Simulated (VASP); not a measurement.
Write the native input for VASP 6.6.1 that does the following.

* Task: density of states
* Functional: BLYP
* Potentials or basis: VASP PAW PBE potentials, release 64 (S, Tl_d)
* Cutoff: 520 eV
* k mesh: 4 × 4 × 4
* Occupations: fermi-dirac, width 0.1 eV
* Spin: no spin polarisation
* Dipole correction: no
* k mesh for the DOS: 6 × 6 × 6
* Further INCAR settings: ALGO = Normal; EDIFF = 1e-06

Crystal: Tl2S.

```
S Tl
1.0
    -0.01498    3.84908    3.70795
     3.81858   -0.06380    3.75678
     3.65799    3.73732    0.09678
S Tl
1 2
Cartesian
  7.1996 3.7615 3.9441
  1.7726 1.4036 1.8279
  5.5106 5.8190 5.8123
```

The cell was built by a generator and needn't be a form met in nature.

One way to write it, as run:

POSCAR

```
Tl2S
1.0
   -0.0149800000      3.8490800000      3.7079540000
    3.8185760000     -0.0638030000      3.7567770000
    3.6579910000      3.7373170000      0.0967830000
S Tl
1 2
Direct
    0.0605070000      0.9654050000      0.9606350000
    0.1932760000      0.2911270000      0.1814650000
    0.8032640000      0.7352130000      0.7422660000
```

INCAR.step1

```
  PREC = Accurate
  ENCUT = 520
  EDIFF = 1E-6
  ISMEAR = -1
  SIGMA = 0.1
  LREAL = F
  LASPH = T
  NELM = 80
  ALGO = Normal
  ISIF = 2
  LWAVE = F
  LCHARG = T
  GGA = B5
  ALDAX = 1.0
  AGGAX = 1.0
  AGGAC = 1.0
  ALDAC = 0.0
  NBANDS = 23
```

KPOINTS.step1

```
regular mesh
0
Gamma
  4 4 4
```

INCAR.step2

```
  PREC = Accurate
  ENCUT = 520
  EDIFF = 1E-6
  ISMEAR = -5
  SIGMA = 0.1
  LREAL = F
  LASPH = T
  NELM = 80
  ALGO = Normal
  ISIF = 2
  LWAVE = F
  LCHARG = F
  GGA = B5
  ALDAX = 1.0
  AGGAX = 1.0
  AGGAC = 1.0
  ALDAC = 0.0
  LORBIT = 11
  NEDOS = 2001
  ICHARG = 11
```

KPOINTS.step2

```
regular mesh
0
Gamma
  6 6 6
```

Potentials or basis: VASP PAW PBE potentials, release 64 (S, Tl_d).

The run is started by

```bash
$ cat potpaw_PBE.64/S/POTCAR potpaw_PBE.64/Tl_d/POTCAR > POTCAR
$ cp INCAR.step1 INCAR
$ cp KPOINTS.step1 KPOINTS
$ mpirun -np 1 vasp_std > vasp.out
$ cp INCAR.step2 INCAR
$ cp KPOINTS.step2 KPOINTS
$ mpirun -np 1 vasp_std > vasp.out
```

Results of the run:

```
Valence electrons inside the program's atomic spheres : S 3.67; Tl 11.16
```

It took 3.4 min on 1 thread of Intel(R) Xeon(R) Platinum 8259CL CPU @ 2.50GHz (Skylake/Cascade Lake) (shared host), peak memory 0.37 GiB.
